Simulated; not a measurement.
An input (plane waves, PAW) for zincblende-structured GdO that has something wrong with it:

```yaml
crystal:
  lattices:
    - [0.0, 2.6984308834, 2.6984308834]
    - [2.6984308834, 0.0, 2.6984308834]
    - [2.6984308834, 2.6984308834, 0.0]
  atoms:
    - { symbol: Gd, position: [0.0, 0.0, 0.0], spin: 7.0 }
    - { symbol: O, position: [0.25, 0.25, 0.25] }
basis:
  ecutwfc: 420
  ecutrho_ratio: 4
kpoints:
  mp_grid: { grid: [10, 10, 10] }
hamiltonian:
  xc: pbe
  hubbard: { sites: [{ species: Gd, l: f, u_eff: 6.0 }] }
scf:
  occupations: { method: gaussian, width: 0.05 }
  max_iter: 80
output:
  forces: true
  stress: true
magnetization:
  spin_polarized: true
```

Launched as:
```sh
dft run input.yaml --threads 2 --pin off --max-ram 3072MiB --backend cpu --events-out ev --progress --plain --runs-dir out
```

Task: What is wrong with it?

Result: A misspelt key. Against the sound input: crystal.lattice: "lattice" → "lattices" (the cap on iterations is only a precaution).

What the program printed:

```
Error: YAML parse error: error: line 2 column 3: unknown field `lattices`, expected one of checkpoint, saddle_side, structure_sha256, lattice, periodic, space_group, setting, atoms, reduce_to_primitive, conventional_axes, supercell, defects, symmetry, host
```

The input was refused before any iteration. Cost: 0.02 s on 2 threads of Intel(R) Xeon(R) 6975P-C (Granite Rapids), with other jobs on the host, peak memory 0.025 GiB. The run before the change (PBE+U (U_eff = 6 eV on Gd 4f), 420 eV, 10×10×10 mesh) gave:

| run | P (GPa) | gap on the mesh (eV) | cell moment (μB) | largest force component (eV/Å) |
| --- | --- | --- | --- | --- |
| sound | 0.0 | metal | 7.93 | 0.000 |

The two runs also differ in their start: the sound one had the moments 7.72, 0.00 μB typed, and went on from the state of an earlier run.

The start was a prototype's sites filled with these elements; the Crystallography Open Database holds the compound in this structure.

Of that run: The run wasn't fully tested for a lower electronic state.
